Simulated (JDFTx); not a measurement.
# CuO (Pm-3m) in JDFTx: a series of runs

One crystal, CuO, is run at these levels: PBE; tasks: relaxation of cell and atoms.

Program: JDFTx 1.7.0 (patched build). These are calculated values, not measurements. Logs are shortened: lines on timing, memory, paths and dates and some standing lists are left out, and cuts for length are marked. The log counts tension as positive stress, the text compression.

## 1. The crystal as given

Symmetry: Pm-3m, No. 221, cubic system. Conventional cell: a = 2.553 Å, b = 2.553 Å, c = 2.553 Å, α = 90.00°, β = 90.00°, γ = 90.00°. Around Cu (site symmetry m-3m) lie 8 O at 2.21 Å. O (site symmetry m-3m) has 8 Cu at 2.21 Å as nearest neighbours.

Measurements of this composition are mostly on another form, of space group No. 15.

## 2. Relaxation of cell and atoms, PBE

The input, CuO.in:

```
lattice \
    4.8236215721     0.0000000000     0.0000000000 \
    0.0000000000     4.8236215721     0.0000000000 \
    0.0000000000     0.0000000000     4.8236215721
coords-type Cartesian
ion Cu     0.0000000000     0.0000000000     0.0000000000 1
ion O      2.4118107861     2.4118107861     2.4118107861 1

ion-species pseudo/Cu.upf
ion-species pseudo/O.upf
elec-cutoff 50 400
elec-ex-corr gga-PBE
kpoint-folding 6 6 6
elec-smearing Fermi 0.0018374661
elec-n-bands 19
electronic-SCF nIterations 100 energyDiffThreshold 1e-09
electronic-minimize nIterations 30 energyDiffThreshold 1e-7
forces-output-coords Cartesian
lattice-minimize nIterations 40 energyDiffThreshold 1e-6

dump-name run.$VAR
dump End Ecomponents EigStats BandEigs Kpoints Forces Stress ElecDensity KEdensity
```

Potentials or basis: SG15-PBE-1.2 with smoothed tails.

On the command line:

```bash
$ jdftx -c 1 -i CuO.in -o CuO.out
```

The program printed:

```text
*************** JDFTx 1.7.0 (patched build) ***************

Input parsed successfully to the following command list (including defaults):
[... the input with its defaults ...]

---------- Setting up symmetries ----------

Found 48 point-group symmetries of the bravais lattice
Found 48 space-group symmetries with basis
Applied RMS atom displacement 4.33008e-11 bohrs to make symmetries exact.

---------- Initializing the Grid ----------
R =
[      4.82362            0            0  ]
[            0      4.82362            0  ]
[            0            0      4.82362  ]
unit cell volume = 112.233
G =
[    1.30259          0          0  ]
[          0    1.30259          0  ]
[          0          0    1.30259  ]
Minimum fftbox size, Smin = [  44  44  44  ]
Chosen fftbox size, S = [  48  48  48  ]

---------- Initializing tighter grid for wavefunction operations ----------
R =
[      4.82362            0            0  ]
[            0      4.82362            0  ]
[            0            0      4.82362  ]
unit cell volume = 112.233
G =
[    1.30259          0          0  ]
[          0    1.30259          0  ]
[          0          0    1.30259  ]
Minimum fftbox size, Smin = [  32  32  32  ]
Chosen fftbox size, S = [  32  32  32  ]

---------- Exchange Correlation functional ----------
Initalized PBE GGA exchange.
Initalized PBE GGA correlation.

---------- Setting up pseudopotentials ----------
Width of ionic core gaussian charges (only for fluid interactions / plotting) set to 0

Reading pseudopotential file 'pseudo/Cu.upf':
  'Cu' pseudopotential, 'PBE' functional
  Generated using ONCVPSP code by D. R. Hamann
  19 valence electrons, 0 orbitals, 6 projectors, 602 radial grid points, with lMax = 2
  Core radius for overlap checks: 1.69 bohrs.

Reading pseudopotential file 'pseudo/O.upf':
  'O' pseudopotential, 'PBE' functional
  Generated using ONCVPSP code by D. R. Hamann
  6 valence electrons, 0 orbitals, 4 projectors, 602 radial grid points, with lMax = 1
  Core radius for overlap checks: 1.29 bohrs.

Initialized 2 species with 2 total atoms.

Folded 1 k-points by 6x6x6 to 216 k-points.

---------- Setting up k-points, bands, fillings ----------
Reduced to 20 k-points under symmetry.
Computing the number of bands and number of electrons
Calculating initial fillings.
nElectrons:  25.000000   nBands: 19   nStates: 20

----- Setting up reduced wavefunction bases (one per k-point) -----
average nbasis = 1893.912 , ideal nbasis = 1895.260

---------- Setting up ewald sum ----------
Optimum gaussian width for ewald sums = 1.714398 bohr.
Real space sum over 1331 unit cells with max indices [  5  5  5  ]
Reciprocal space sum over 2197 terms with max indices [  6  6  6  ]

---------- Allocating electronic variables ----------
Initializing wave functions:  (No orbitals for LCAO)  bandwidth-limited random numbers

--------- Lattice Minimization ---------

Setting the auxilliary hamiltonian equal to the subspace hamiltonian.

-------- Electronic minimization -----------
Will mix electronic density at each iteration.
	FillingsUpdate:  mu: +1.975172647  nElectrons: 25.000000
	FillingsUpdate:  mu: +0.062627058  nElectrons: 25.000000
SCF: Cycle:  0   F: -172.413343447248252   dF: -5.698e+01   |Residual|: 6.021e+00   |deigs|: 4.280e+00
	FillingsUpdate:  mu: +0.162640395  nElectrons: 25.000000
SCF: Cycle:  1   F: -188.108812960528581   dF: -1.570e+01   |Residual|: 5.418e+00   |deigs|: 1.483e+00
	FillingsUpdate:  mu: +0.210484514  nElectrons: 25.000000
SCF: Cycle:  2   F: -195.006916741977790   dF: -6.898e+00   |Residual|: 2.718e+00   |deigs|: 1.689e+00
	FillingsUpdate:  mu: +0.724664549  nElectrons: 25.000000
SCF: Cycle:  3   F: -198.162154757276767   dF: -3.155e+00   |Residual|: 1.046e+00   |deigs|: 9.619e-01
	FillingsUpdate:  mu: +0.652815048  nElectrons: 25.000000
SCF: Cycle:  4   F: -198.173932311825183   dF: -1.178e-02   |Residual|: 6.989e-01   |deigs|: 6.121e-02
	FillingsUpdate:  mu: +0.615517254  nElectrons: 25.000000
SCF: Cycle:  5   F: -198.359516062977320   dF: -1.856e-01   |Residual|: 5.044e-01   |deigs|: 3.838e-02
	FillingsUpdate:  mu: +0.605383336  nElectrons: 25.000000
SCF: Cycle:  6   F: -198.432374773323374   dF: -7.286e-02   |Residual|: 2.652e-01   |deigs|: 1.979e-02
	FillingsUpdate:  mu: +0.581047320  nElectrons: 25.000000
SCF: Cycle:  7   F: -198.474227309993779   dF: -4.185e-02   |Residual|: 1.753e-01   |deigs|: 5.560e-02
	FillingsUpdate:  mu: +0.583043815  nElectrons: 25.000000
SCF: Cycle:  8   F: -198.494561790799679   dF: -2.033e-02   |Residual|: 1.240e-01   |deigs|: 1.248e-02
[... 54 lines left out ...]
# Energy components:
   Eewald =     -135.7121906176197967
       EH =       57.3813097922536031
     Eloc =     -131.3838561067673254
      Enl =      -62.8132405233562636
      Exc =      -20.9617671846277318
       KE =       94.9914498998892753
-------------------------------------
     Etot =     -198.4982947402282321
       TS =        0.0012196662902729
-------------------------------------
        F =     -198.4995144065185002

LatticeMinimize: Iter:   0  F: -198.499514406518500  |grad|_K:  2.842e-02

-------- Electronic minimization -----------
Will mix electronic density at each iteration.
	FillingsUpdate:  mu: +0.594675963  nElectrons: 25.000000
	FillingsUpdate:  mu: +0.573533530  nElectrons: 25.000000
SCF: Cycle:  0   F: -198.492646266115770   dF: +4.344e-03   |Residual|: 1.056e-01   |deigs|: 1.821e-04
	FillingsUpdate:  mu: +0.588655525  nElectrons: 25.000000
SCF: Cycle:  1   F: -198.493626718253495   dF: -9.805e-04   |Residual|: 6.575e-02   |deigs|: 2.545e-02
	FillingsUpdate:  mu: +0.586294082  nElectrons: 25.000000
SCF: Cycle:  2   F: -198.499627307661314   dF: -6.001e-03   |Residual|: 2.218e-02   |deigs|: 1.087e-02
	FillingsUpdate:  mu: +0.586197713  nElectrons: 25.000000
SCF: Cycle:  3   F: -198.500269844198783   dF: -6.425e-04   |Residual|: 4.196e-03   |deigs|: 2.556e-03
	FillingsUpdate:  mu: +0.585978624  nElectrons: 25.000000
SCF: Cycle:  4   F: -198.500272148001983   dF: -2.304e-06   |Residual|: 6.382e-04   |deigs|: 1.810e-04
	FillingsUpdate:  mu: +0.585955787  nElectrons: 25.000000
SCF: Cycle:  5   F: -198.500272478123037   dF: -3.301e-07   |Residual|: 4.117e-04   |deigs|: 5.017e-05
	FillingsUpdate:  mu: +0.585889507  nElectrons: 25.000000
SCF: Cycle:  6   F: -198.500272592307340   dF: -1.142e-07   |Residual|: 1.289e-04   |deigs|: 9.289e-05
	FillingsUpdate:  mu: +0.585911013  nElectrons: 25.000000
SCF: Cycle:  7   F: -198.500272610498143   dF: -1.819e-08   |Residual|: 2.437e-05   |deigs|: 2.284e-05
	FillingsUpdate:  mu: +0.585913342  nElectrons: 25.000000
SCF: Cycle:  8   F: -198.500272612723109   dF: -2.225e-09   |Residual|: 2.441e-05   |deigs|: 1.634e-06
[... 185 lines left out ...]
-------- Electronic minimization -----------
Will mix electronic density at each iteration.
	FillingsUpdate:  mu: +0.517264547  nElectrons: 25.000000
	FillingsUpdate:  mu: +0.512902091  nElectrons: 25.000000
SCF: Cycle:  0   F: -198.502779854379497   dF: +2.306e-04   |Residual|: 2.273e-02   |deigs|: 8.208e-06
	FillingsUpdate:  mu: +0.516078046  nElectrons: 25.000000
SCF: Cycle:  1   F: -198.502725995514851   dF: +5.386e-05   |Residual|: 1.626e-02   |deigs|: 5.643e-03
	FillingsUpdate:  mu: +0.515696487  nElectrons: 25.000000
[... 5 further cycles ...]
SCF: Cycle:  7   F: -198.503156582980182   dF: -7.269e-10   |Residual|: 3.863e-06   |deigs|: 1.741e-06
	FillingsUpdate:  mu: +0.515577337  nElectrons: 25.000000
SCF: Cycle:  8   F: -198.503156583112627   dF: -1.324e-10   |Residual|: 3.794e-06   |deigs|: 8.162e-07
SCF: Converged (|Delta E|<1.000000e-09 for 2 iters).

Setting wave functions to eigenvectors of Hamiltonian
# Lattice vectors:
R =
[      4.98028            0            0  ]
[            0      4.98028            0  ]
[            0            0      4.98028  ]
unit cell volume = 123.527
[... 34 lines left out ...]
-------- Electronic minimization -----------
Will mix electronic density at each iteration.
	FillingsUpdate:  mu: +0.515577337  nElectrons: 25.000000
	FillingsUpdate:  mu: +0.514972208  nElectrons: 25.000000
SCF: Cycle:  0   F: -198.503149565232860   dF: +4.265e-06   |Residual|: 3.134e-03   |deigs|: 2.169e-07
	FillingsUpdate:  mu: +0.515400555  nElectrons: 25.000000
SCF: Cycle:  1   F: -198.503149093012524   dF: +4.722e-07   |Residual|: 2.167e-03   |deigs|: 7.666e-04
	FillingsUpdate:  mu: +0.515360963  nElectrons: 25.000000
[... 3 further cycles ...]
SCF: Cycle:  5   F: -198.503156619565203   dF: -4.257e-10   |Residual|: 7.408e-06   |deigs|: 5.624e-07
	FillingsUpdate:  mu: +0.515344781  nElectrons: 25.000000
SCF: Cycle:  6   F: -198.503156619638617   dF: -7.341e-11   |Residual|: 2.390e-06   |deigs|: 5.078e-07
SCF: Converged (|Delta E|<1.000000e-09 for 2 iters).

Setting wave functions to eigenvectors of Hamiltonian
# Lattice vectors:
R =
[      4.98078            0            0  ]
[            0      4.98078            0  ]
[            0            0      4.98078  ]
unit cell volume = 123.564
[... 34 lines left out ...]
-------- Electronic minimization -----------
Will mix electronic density at each iteration.
	FillingsUpdate:  mu: +0.515344781  nElectrons: 25.000000
	FillingsUpdate:  mu: +0.515232170  nElectrons: 25.000000
SCF: Cycle:  0   F: -198.503156371821888   dF: +1.520e-07   |Residual|: 5.832e-04   |deigs|: 5.683e-08
	FillingsUpdate:  mu: +0.515311078  nElectrons: 25.000000
SCF: Cycle:  1   F: -198.503156349437148   dF: +2.238e-08   |Residual|: 4.106e-04   |deigs|: 1.432e-04
	FillingsUpdate:  mu: +0.515304136  nElectrons: 25.000000
[... 2 further cycles ...]
SCF: Cycle:  4   F: -198.503156619490369   dF: -1.320e-10   |Residual|: 1.740e-06   |deigs|: 1.013e-06
	FillingsUpdate:  mu: +0.515301327  nElectrons: 25.000000
SCF: Cycle:  5   F: -198.503156619496622   dF: -6.253e-12   |Residual|: 1.137e-06   |deigs|: 8.256e-08
SCF: Converged (|Delta E|<1.000000e-09 for 2 iters).

Setting wave functions to eigenvectors of Hamiltonian
LatticeMinimize: 	Wolfe criterion not satisfied: alpha: 1  (E-E0)/|gdotd0|: 0.054928  gdotd/gdotd0: -0.422856 (taking cubic step)

-------- Electronic minimization -----------
Will mix electronic density at each iteration.
	FillingsUpdate:  mu: +0.515301327  nElectrons: 25.000000
	FillingsUpdate:  mu: +0.515372412  nElectrons: 25.000000
SCF: Cycle:  0   F: -198.503156527466217   dF: +5.400e-08   |Residual|: 3.587e-04   |deigs|: 4.724e-08
	FillingsUpdate:  mu: +0.515325616  nElectrons: 25.000000
SCF: Cycle:  1   F: -198.503156515198555   dF: +1.227e-08   |Residual|: 2.561e-04   |deigs|: 8.708e-05
	FillingsUpdate:  mu: +0.515327972  nElectrons: 25.000000
[... 5 further cycles ...]
SCF: Cycle:  7   F: -198.503156619855645   dF: -5.343e-12   |Residual|: 1.353e-07   |deigs|: 2.007e-07
	FillingsUpdate:  mu: +0.515328672  nElectrons: 25.000000
SCF: Cycle:  8   F: -198.503156619857293   dF: -1.648e-12   |Residual|: 4.158e-08   |deigs|: 1.075e-07
SCF: Converged (|Delta E|<1.000000e-09 for 2 iters).

Setting wave functions to eigenvectors of Hamiltonian
# Lattice vectors:
R =
[      4.98081            0            0  ]
[            0      4.98081            0  ]
[            0            0      4.98081  ]
unit cell volume = 123.566
[... 19 lines left out ...]
# Energy components:
   Eewald =     -131.4293114151051896
       EH =       59.9725360957335312
     Eloc =     -138.1697084862072131
      Enl =      -62.7872428028696135
      Exc =      -20.9046356339454533
       KE =       94.8164755355739715
-------------------------------------
     Etot =     -198.5018867068199881
       TS =        0.0012699130372955
-------------------------------------
        F =     -198.5031566198572932

LatticeMinimize: Iter:   6  F: -198.503156619857293  |grad|_K:  8.021e-07  alpha:  3.665e-01  linmin: -1.000e+00
LatticeMinimize: Converged (|Delta F|<1.000000e-06 for 2 iters).

Dumping 'run.eigStats' ...
	eMin: -3.601878 at state 0 ( [ +0.000000 +0.000000 +0.000000 ] spin 0 )
	HOMO: +0.514671 at state 11 ( [ +0.166667 +0.166667 +0.333333 ] spin 0 )
	mu  : +0.515329
	LUMO: +0.515400 at state 5 ( [ +0.000000 +0.166667 +0.333333 ] spin 0 )
	eMax: +1.452752 at state 8 ( [ +0.000000 +0.333333 +0.500000 ] spin 0 )
	HOMO-LUMO gap: +0.000729
	Optical gap  : +0.021013 at state 18 ( [ +0.333333 +0.500000 +0.500000 ] spin 0 )
Done!
```

Run time: 1.8 min. Hardware: 1 thread of Arm Neoverse V1, shared host; peak memory 0.08 GiB.

What came out:

* Free energy: -5401.5461 eV
* Relaxed volume: 9.16 Å³/atom
* Relaxed cell: a = 2.636 Å, b = 2.636 Å, c = 2.636 Å, α = 90.00°, β = 90.00°, γ = 90.00°
* Space group after relaxing (to 0.05 Å): Pm-3m (No. 221)
* Energy gained by relaxing: 49.6 meV/atom
* Ionic steps: 7
* Pressure after relaxing: 0.0 GPa
* Band gap on the k mesh: none (metal or under the smearing width)

The path:
```tsv
step	energy change (eV)	largest force (eV/Å)	pressure (GPa)	volume (Å³)
1	0.0000	0.0000	20.75	16.63
2	-0.0206	0.0000	18.10	16.80
3	-0.0971	0.0000	2.54	18.05
4	-0.0991	0.0000	0.43	18.27
5	-0.0991	0.0000	0.06	18.30
6	-0.0991	0.0000	0.01	18.31
7	-0.0991	0.0000	0.00	18.31
```

Final structure:
```
Cu O
1.0
     2.63573    0.00000    0.00000
     0.00000    2.63573    0.00000
     0.00000    0.00000    2.63573
Cu O
1 1
Direct
  0.00000 0.00000 0.00000
  0.50000 0.50000 0.50000
```

Caveat: the k mesh is coarse (spacing up to 0.41 Å⁻¹), so the values aren't converged; the plane waves are those of the starting cell, so after so large a change of volume the result is rough; an odd number of electrons without spin polarisation forces a metal; a magnetic or distorted state may lie lower; the run has no spin polarisation; semilocal functionals often make such compounds metallic where correlation or magnetic order opens a gap, which also shifts bond lengths. With open d or f shells a metallic result of PBE can be an artefact of self-interaction; +U or a hybrid may open a gap.

[end of part 1 of 2]
